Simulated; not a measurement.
Input

```yaml
crystal:
  lattice:
    - [0.0, 2.9287533384, 2.9287533384]
    - [2.9287533384, 0.0, 2.9287533384]
    - [2.9287533384, 2.9287533384, 0.0]
  atoms:
    - { symbol: W, position: [0.125, 0.125, 0.125] }
    - { symbol: W, position: [0.875, 0.875, 0.875] }
hamiltonian:
  xc: revpbe
  pseudopotentials:
    kind: paw
    paw:
      W: "pseudopotentials/W.paw"
basis:
  ecutwfc: 420
  fft_grid_basis: typed
kpoints:
  mp_grid: { grid: [15, 15, 15], shift: [0, 0, 0] }
magnetization:
  spin_polarized: false
scf:
  occupations: { method: fermi_dirac, width: 0.1 }
output:
  write_density: true
  write_potential: true
  elf: true
  volumetric_format: npy
```

Terminal output

```
Engine: dft, aarch64-unknown-linux-gnu
Pseudopotentials: kind: paw
Pseudopotential: W, paw, valence charge 14, recommended cutoff 420 eV (normal) 
Functional definition: revPBE
  parameter kappa = 1.245
  parameter beta = 0.06672455060314922
  exchange = pbe_x(kappa = kappa, mu = beta*pi^2/3)
  correlation = pbe_c(beta = beta)
Crystal: 2 atoms, lattice volume = 50.243 Å³
Basis set: ecut = 420 eV, 941 PW (Γ)
Bands: 18, of which v1, the nominal top of the filled ones, is band 14 counted from 1 (13 counted from 0)
Symmetry: 48 space group operations
Space group: Fd-3m (ITA 227), of the structure as read, at distance tolerance 3.7e-5 Å
k-points: 120 of 3375
Non-local potential: W, projectors of the file, l = 0: 3, l = 1: 2, l = 2: 2, l = 3: 1
PAW form: soft (Blöchl's): semilocal exchange-correlation on the pseudo side does not see the compensation charge
PAW frozen core: W, regenerated for the run's functional, and the local potential with it (the file was generated under x = pbe(κ = 0.804, μ = 0.2195149727645171), c = pbe(β = 0.06672455060314922))
PAW one-centre angular grid: W, 590 points (default); XC on 64 Gauss nodes
Initial density: superposition of atomic densities (neutral atoms: chi_scale 0, normalization atom), corrected by the library's trained network
Initial wavefunctions: pseudopotential atomic-orbital guess
Functional: x = revpbe(κ = 1.245, μ = 0.2195149727645171), c = pbe(β = 0.06672455060314922)
SCF iter   1: F=—  HF=-20782.582248 eV  |F-HF|=—  |Δ(HF+E_count)|=         —  Δρ=4.52e-3  dr2=5.48e-3  ethr=1.77e-3  ⟨swp⟩=5.1  Hψ=10208  notcnv=0
SCF iter   2: F=—  HF=-20782.582659 eV  |F-HF|=—  |Δ(HF+E_count)|=   4.11e-4  Δρ=2.64e-3  dr2=2.23e-3  ethr=1.96e-5  ⟨swp⟩=1.2  Hψ=3304  notcnv=0
SCF iter   3: F=—  HF=-20782.582900 eV  |F-HF|=—  |Δ(HF+E_count)|=   2.41e-4  Δρ=2.83e-4  dr2=4.65e-5  ethr=7.96e-6  ⟨swp⟩=2.0  Hψ=2823  notcnv=0
SCF iter   4: F=—  HF=-20782.582918 eV  |F-HF|=—  |Δ(HF+E_count)|=   1.86e-5  Δρ=6.67e-5  dr2=2.06e-6  ethr=1.66e-7  ⟨swp⟩=2.0  Hψ=2900  notcnv=0
SCF iter   5: F=—  HF=-20782.582920 eV  |F-HF|=—  |Δ(HF+E_count)|=   1.36e-6  Δρ=1.69e-5  dr2=1.85e-7  ethr=7.36e-9  ⟨swp⟩=2.0  Hψ=2894  notcnv=0
SCF iter   6: F=-20782.582920 eV  HF=-20782.582920 eV  |F-HF|=2.36e-8  |Δ(HF+E_count)|=   1.78e-7  Δρ=5.49e-6  dr2=1.59e-8  ethr=3.57e-10  ⟨swp⟩=2.5  Hψ=5083  notcnv=0
SCF 1 converged in 6 iterations: F = -20782.582920 eV  dr2 = 1.59e-8
SCF converged after 6 iterations
Free energy (F): -20782.582920 eV
Harris-Foulkes:  -20782.582920 eV  (|F-HF|=2.36e-8)
Internal energy: -20782.485859 eV  (E = F + TS)
E sigma→0 (E₀):  -20782.534389 eV
Entropy (-TS):   -0.097061 eV (-48.530 meV/atom)
Fermi energy:    12.227542 eV
--- Per-component energies (eV) ---
  E_band       = -417.654422
  E_kinetic    = 892.003349
  E_local      = -2232.421832  (includes V_loc(G=0)·N_el)
  E_nonlocal   = 9.462114
  E_hartree    = 815.906869
  E_xc         = -527.905253
  E_vxc        = -468.959695  (∫ρ·V_xc dr)
  E_paw        = -17143.977649  (= ΣΔE_a)
  E_vpaw       = -249.550220  (= ΣTr[D̂ρ^β])
  E_aug_tail   = -0.000127  (compensation charges beyond the density's cutoff)
  E_ewald      = -2595.528325
  E_core_change = -0.025006  (= ΣΔE_core)
  E_smearing   = -0.097061  (= −TS)
  E_closure    = 0.000000  (closes the sum)
  Σ components = -20782.582920   (vs F -20782.582920, Δ=0.00e0)
--- Band table (eV; the first three rows and the last of 120) ---
  k-point 0: bands = ["-60.8597", "-60.5618", "-25.4724", "-25.4724", "-25.4724", "-24.5973", "-24.5973", "-24.5973", "6.1554", "10.4335", "10.4335", "11.1562", "11.1562", "11.1562", "13.7566", "13.7566", "13.7566", "17.4059"]
  k-point 1: bands = ["-60.8573", "-60.5643", "-25.4769", "-25.4769", "-25.4716", "-24.5986", "-24.5925", "-24.5925", "6.2321", "10.3836", "10.3836", "11.1425", "11.2426", "11.2426", "13.6263", "13.7433", "13.7433", "17.3923"]
  k-point 2: bands = ["-60.8502", "-60.5715", "-25.4895", "-25.4895", "-25.4694", "-24.6022", "-24.5791", "-24.5791", "6.4574", "10.2966", "10.2966", "11.1067", "11.4201", "11.4201", "13.2770", "13.7247", "13.7247", "17.3480"]
  k-point 119: bands = ["-60.7223", "-60.7015", "-25.6721", "-25.6561", "-25.0868", "-24.9954", "-24.4048", "-24.3901", "9.4854", "9.5763", "10.3966", "10.6636", "11.9470", "12.4867", "12.5090", "12.6012", "16.1988", "16.5242"]
```

Time and hardware: the run behind this (2 atoms in its input) took 2.3 s (wall time) on 2 threads of Arm Neoverse V2. The host was shared, so the time is rough. The program was a development build.
